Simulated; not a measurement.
The guess for Si2Ge3 was proposed by analogy with related compounds (I-4, No. 82). Its size is a guess.

```cif
data_structure
_symmetry_space_group_name_H-M 'I-4'
_symmetry_Int_Tables_number 82
_cell_length_a 8.7900
_cell_length_b 8.7900
_cell_length_c 5.5600
_cell_angle_alpha 90.000
_cell_angle_beta 90.000
_cell_angle_gamma 90.000
_cell_volume 429.59
loop_
_atom_site_label
_atom_site_type_symbol
_atom_site_symmetry_multiplicity
_atom_site_Wyckoff_symbol
_atom_site_fract_x
_atom_site_fract_y
_atom_site_fract_z
_atom_site_occupancy
Si1 Si 8 g 0.80000 0.40000 0.00000 1
Ge1 Ge 2 d 0.00000 0.50000 0.75000 1
Ge2 Ge 8 g 0.30000 0.40000 0.25000 1
Ge3 Ge 2 a 0.00000 0.00000 0.00000 1
```

Theory: DFT PBE, scalar-relativistic, plane waves, PAW. Cutoff 420 eV, Gaussian smearing, Γ-centred meshes. Cell and atoms relax first on a coarse mesh, the cell is then made exact in the group found at 0.06 to 0.08 Å, and last on a converged mesh; the steps can't lower the symmetry of their start. No spin polarisation.

A guess keeps its type if space group and coordination stay and the shape of the cell changes little (axis ratios within about 15 %, angles within 6°); the volume may change.

Question: Does it keep its structure type, or change into something else?

Answer: It keeps its type. The symmetry stays I-4 (No. 82). The volume per atom grows by 3.8 %, from 21.5 to 22.3 Å³. The shortest distance goes from 2.41 Å (Si–Ge and Ge–Ge) to 2.42 Å (Si–Ge). The ratio c/a of the conventional cell changes by a factor of 1.00. Counting neighbours within 15 % of an atom's shortest distance, the start has Ge 4, Si 4 and the end Ge 4, Si 4.

The last run used a 6×6×6 mesh for its 10-atom cell and Gaussian smearing of 0.02 eV. A structure relaxed within its symmetry needn't be a true minimum.

Timing: of two of the runs behind this (PBE cell relaxation; inputs of 10 atoms), the shorter took 24 s of wall time and the longer 99 s, on one thread of Intel Xeon 6975P-C (Granite Rapids). Launch command: `dft run input.yaml --threads 1 --pin off --max-ram 2560MiB --backend cpu --events-out ev --progress --plain --runs-dir out`. The hosts were shared with other jobs. The program was a development build.
